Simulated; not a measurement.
**CSiFF (chair-type functionalised monolayer) under strain**

CSiFF (chair-type functionalised monolayer), relaxed with r2SCAN in a plane-wave code. The sheet's in-plane cell has a = 3.138 Å, b = 3.138 Å (γ = 120.0°), and its outermost atoms lie 3.58 Å apart along the normal. C has 1 F at 1.43 Å; Si has 1 F at 1.59 Å; F has 1 C at 1.43 Å; F has 1 Si at 1.59 Å.

The axes x, y and z are those of this cell:
```
C Si F
1.0
     3.13764    0.00000    0.00000
    -1.56882    2.71727    0.00000
     0.00000    0.00000   30.39587
C Si F
1 1 2
Cartesian
  0.0000 1.8115 10.2466
  1.5688 0.9058 9.6855
  0.0000 1.8115 11.6766
  1.5688 0.9058 8.0997
```
Periodic in the plane only; c spans the vacuum.

Unstrained: With PBE the gap is 1.936 eV and direct, at Γ. r2SCAN gives a direct gap of 2.345 eV at Γ. With HSE06 the gap is 3.363 eV and direct, at Γ. Meshes: PBE 12×12×1, r2SCAN 12×12×1, HSE06 6×6×1. Strains are changes of length per length. After each strain the atoms were relaxed again with r2SCAN within the symmetry that the strain leaves, so tilts or polar shifts that break it weren't tested; points keep the names that they have in the unstrained zone. (Calculated; spin-unpolarised; the phase may be known or hypothetical.)

Changes of the least gap in eV (an overlap counts as a negative gap):
```csv
strain,area change (%),space group,PBE,r2SCAN,HSE06,"energy rise, r2SCAN (meV/atom)"
uniaxial -2.5 % along x,-2.5,–,-0.147,-0.148,-0.140,5.6
in-plane biaxial -2.5 %,-4.9,–,-0.100,-0.092,-0.074,13.6
in-plane biaxial +2.0 %,+4.0,–,+0.026,+0.015,-0.003,7.7
in-plane biaxial +4.0 %,+8.2,–,+0.009,-0.017,-0.055,29.5
```

Uniaxial -2.5 % along x, other directions held. HSE06: the gap goes from 3.363 to 3.223 eV (-0.140 eV). Stress change with r2SCAN, compression positive: xx +3.43, yy +0.68 N/m.

In-plane biaxial -2.5 %. HSE06: the gap goes from 3.363 to 3.289 eV (-0.074 eV). Stress change with r2SCAN, compression positive: xx +4.32, yy +4.32 N/m. For HSE06, dE_g/d ln A = 1.5 eV over this step.

In-plane biaxial +2.0 %. HSE06: the gap goes from 3.363 to 3.360 eV (-0.003 eV). Stress change with r2SCAN, compression positive: xx -2.80, yy -2.80 N/m. For HSE06, dE_g/d ln A = -0.1 eV over this step.

In-plane biaxial +4.0 %. HSE06: the gap goes from 3.363 to 3.308 eV (-0.055 eV). Stress change with r2SCAN, compression positive: xx -5.06, yy -5.06 N/m. For HSE06, dE_g/d ln A = -0.7 eV over this step.

The meshes of the hybrids are coarse, so their gaps aren't converged to the digits shown.

For some runs the program warns that the potential is rough where the density is thin, which bears on empty states near the vacuum.

Wall times with 4 atoms in the input: PBE single point (5 runs), 3.2 to 6.6 s each; r2SCAN single point (5 runs), 7 to 14 s each; HSE06 single point (5 runs), 61 to 97 s each. They ran on 4 threads of Arm Neoverse V2. Launch command: `dft run input.yaml --threads 4 --pin off --max-ram 5529MiB --backend cpu --events-out ev --progress --plain --runs-dir out`. This isn't a like-for-like benchmark. The hosts were shared with other jobs. The program was a development build.
